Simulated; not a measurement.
Level of theory: DFT PBE, scalar-relativistic, plane waves, PAW. All cells share a 420 eV cutoff and Γ-centred k meshes spaced about 0.3 Å⁻¹ or finer (0.25 for metals, 2π included). Collinear spin where magnetic atoms keep a moment.

Relaxed structures of InCo3N4, with energies over the first row. Coordination counts N atoms around Co and In (those within 1.25 times the shortest such distance or 1.15 times the sum of covalent radii; a plus sign parts nearer from farther groups; the shortest distance is added where it is long for a bond; a slash parts the counts of unlike sites).

```tsv
#	form	sites	V (Å³/atom)	coordination	ΔE (meV/atom)	moments
1	P4/mmm	In 1a; Co 2h, 1b; N 2g, 1c, 1d	9.6	In 6, Co 1+4/2+4	0	opposed, unequal moments up to 0.6 μB
2	P4/mmm	In 1c; Co 2h, 1d; N 2g, 2g	13.5	In 8 from 3.4 Å, Co 4/8	91	ferromagnetic moments up to 0.7 μB
```

A further structure, relaxed alike (ferromagnetic moments up to 2.0 μB):

```cif
data_structure
_symmetry_space_group_name_H-M 'P4/mmm'
_symmetry_Int_Tables_number 123
_cell_length_a 5.1000
_cell_length_b 5.1000
_cell_length_c 4.6797
_cell_angle_alpha 90.000
_cell_angle_beta 90.000
_cell_angle_gamma 90.000
_cell_volume 121.72
loop_
_atom_site_label
_atom_site_type_symbol
_atom_site_symmetry_multiplicity
_atom_site_Wyckoff_symbol
_atom_site_fract_x
_atom_site_fract_y
_atom_site_fract_z
_atom_site_occupancy
In1 In 1 a 0.00000 0.00000 0.00000 1
Co1 Co 2 f 0.50000 0.00000 0.00000 1
Co2 Co 1 c 0.50000 0.50000 0.00000 1
N1 N 4 i 0.00000 0.50000 0.37638 1
```

Question: Place it among the others.

Answer: It is the lowest, 254 meV/atom below row 1, with space group P4/mmm (No. 123) and 15.2 Å³/atom. Counting N atoms around Co and In, this cell has In 8 from 3.1 Å, Co 2/8 from 3.1 Å and row 1 has In 6, Co 1+4/2+4. This cell holds N–N pairs (shortest 1.16 Å); in row 1 the shortest N–N distance is 2.87 Å. In has 4 Co at 2.55 Å; around Co on a site of symmetry mmm lie 2 N at 1.76 Å, 2 Co at 2.55 Å and 2 In at 2.55 Å; around Co on a site of symmetry 4/mmm lie 4 Co at 2.55 Å; N is surrounded by 1 N at 1.16 Å and 1 Co at 1.76 Å.

Even the lowest cell shown lies +0.38 eV/atom against the elements' standard structures at this level. No dispersion correction is applied, so the spacing and binding between layers, chains or molecules are poorly described (P4/mmm at 13.5 Å³/atom), and this can change margins and order among such cells. The magnetic state reached may not be the lowest. Cells relaxed within their symmetry can be saddle points. Some candidate types were left out of the draw beforehand, so a known form may be missing.

Time and hardware: 3 of the runs behind this (PBE cell relaxation; inputs of 8 atoms) needed 5.1 to 22 min of wall time each, on one thread of Arm Neoverse V2. Launch command: `dft run input.yaml --threads 1 --pin off --max-ram 2560MiB --backend cpu --events-out ev --progress --plain --runs-dir out`. The hosts were shared, so the times are rough. The program was a development build.
